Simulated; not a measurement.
Ti, diamond: geometry optimisation

These are results of an electronic-structure code, DFT, PBE, plane waves (420 eV) with PAW, scalar-relativistic, not measurements.

k-point mesh 10×10×10, Fermi-Dirac smearing 0.05 eV, starting moments 1.00 ×2 μB. Cell and atoms relax.

Starting structure:

```
Ti
1.0
     0.00000    2.87802    2.87802
     2.87802    0.00000    2.87802
     2.87802    2.87802    0.00000
Ti
2
Cartesian
  0.7195 0.7195 0.7195
  5.0365 5.0365 5.0365
```

Problem. What cell does the relaxation end in?

Solution. Fd-3m (spin ignored) with a = 6.031 Å; 27.42 Å³ per atom against 23.84 at the start (15.0 %).

Problem. How much energy does the relaxation gain?

Solution. 39.3 meV per atom.

Problem. Which magnetic state does it end in?

Solution. ferromagnetic, net 2.28 μB per atom; moments 1.65 ×2 μB.

Timing: a run of the PBE relaxation behind this (2 atoms in its input) took 18 s of wall time on 2 threads of Arm Neoverse V1, with a peak memory of 0.39 GiB. The host was shared with other jobs. The program was a development build.
